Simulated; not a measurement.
The calculation used DFT PBE, scalar-relativistic, plane waves, PAW. Settings: cutoff 420 eV, Γ-centred meshes spaced at most about 0.3 Å⁻¹, and about 0.25 Å⁻¹ or finer for metals (2π included), Gaussian smearing. No spin polarisation.

Temperature and zero-point effects are left out.

Compare these two cells of MgCd₅O₆, each relaxed at this level.

A. Space group Pmmm (No. 47), orthorhombic, a = 3.300 Å, b = 4.705 Å, c = 10.026 Å. Mg has 4 O at 2.21 Å and 2 O at 2.35 Å; Cd on a site of symmetry mmm is surrounded by 6 O at 2.35–2.36 Å; around Cd on a site of symmetry mm2 lie 6 O at 2.35–2.45 Å; around Cd on a second site of symmetry mm2 lie 6 O at 2.31–2.37 Å; O on a site of symmetry mmm is surrounded by 6 Cd at 2.35–2.40 Å; 3 more sites not described.

B. Space group P-3m1 (No. 164), trigonal, a = 3.303 Å, c = 16.389 Å. Around Mg lie 6 O at 2.22 Å; around Cd on a site of symmetry 3m lie 6 O at 2.37–2.39 Å; around Cd on a second site of symmetry 3m lie 6 O at 2.37 Å; Cd on a site of symmetry -3m is surrounded by 6 O at 2.37 Å; around O on its first site lie 3 Mg at 2.22 Å and 3 Cd at 2.39 Å; 2 more sites not described.

Question: Which arrangement of the elements on these sites is preferred, and by what margin?

Answer: B is lower, by 10 meV/atom. The two share one framework of sites and differ in which element sits where. A has Mg and Cd ordered on rock salt sites, space group Pmmm (No. 47), 13.0 Å³/atom and no gap on its mesh; B has Mg and Cd ordered on rock salt sites, space group P-3m1 (No. 164), 12.9 Å³/atom and no gap. Counting O atoms around Cd and Mg (those within 1.25 times the shortest such distance or 1.15 times the sum of covalent radii), A and B both have Mg 6, Cd 6. Both come from invented guesses.

For metals, differences of a few meV/atom aren't resolved. The zero gap of Pmmm, P-3m1 may come from the functional, which often closes small gaps. Cells relaxed within their symmetry can be saddle points.
